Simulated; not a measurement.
# Th2S (antiCdI2 structure)

Method: PBEsol, scalar-relativistic; no spin polarisation; PAW, 420 eV, 10×10×6 k-mesh, Gaussian smearing of 0.05 eV; PAW files: the program's generated set soft_2.

```
CELL_PARAMETERS angstrom
3.86879 0.00000 0.00000
-1.93439 3.35047 0.00000
0.00000 0.00000 6.46820
ATOMIC_POSITIONS crystal
Th 0.33333 0.66667 0.26544
Th 0.66667 0.33333 0.73456
S 0.00000 0.00000 0.00000
```

This is a trial structure made by placing the elements on a prototype's sites, so it needn't be the stable form.

The cell has space group P-3m1 (read at 0.01 Å). In it the stress is -0.01, -0.01, 0.01, 0.00, 0.00, 0.00 GPa and the largest force component 0.001 eV/Å. Each change below starts from this cell, without further relaxation. Stress is in GPa, positive in compression, in the order xx, yy, zz, yz, xz, xy; energies are counted from the cell above and are free energies with the smearing's entropy, which match forces and stress in a metal.

Task: What happens when atom 3 (S) is moved by 0.05 Å along z?

Result: The energy changes by 12.3 meV per cell, and the force on it along the shift is -0.491 eV/Å (−F/u = 9.83 eV/Å²). Stress: 0.07, 0.07, 0.02, 0.00, 0.00, 0.00.
```
atom  Fx (eV/Å)     Fy      Fz
 Th1      0.000  0.000   0.256
 Th2      0.000  0.000   0.235
  S3      0.000  0.000  -0.491
```
In a harmonic crystal the energy would rise by −½F·u = ½ × 9.83 × 0.05² eV = 12.3 meV, which matches.

Task: What stress follows from an engineering strain of -1 % in zz, atoms carried along?

Result: 0.72, 0.72, 1.37, 0.00, 0.00, 0.00 GPa; the energy changes by 3.6 meV per cell.
| atom | Fx (eV/Å) | Fy | Fz |
| --- | --- | --- | --- |
| Th1 | 0.000 | 0.000 | 0.035 |
| Th2 | 0.000 | 0.000 | -0.035 |
| S3 | 0.000 | 0.000 | 0.000 |
The change of the stress over the strain gives a clamped-atom stiffness of about 136 GPa for this component, a secant value that lies under the elastic constant in tension and over it in compression, by several per cent for each per cent of strain.
In a harmonic crystal the energy would rise by V(½Cε² − σ₀ε), with σ₀ the stress of the unstrained cell, = 3.6 meV, which matches.

 Spin–orbit coupling, which matters for such heavy elements, is left out.

Timing: 3 timed runs behind this (PBEsol single point; inputs of 3 atoms) needed 2.2 to 11 s of wall time each, on 4 threads of Arm Neoverse V1. Launch command: `dft run input.yaml --threads 4 --pin off --max-ram 4096MiB --backend cpu --events-out ev --progress --plain --runs-dir out`. The hosts were shared, so the times are rough. The program was a development build.
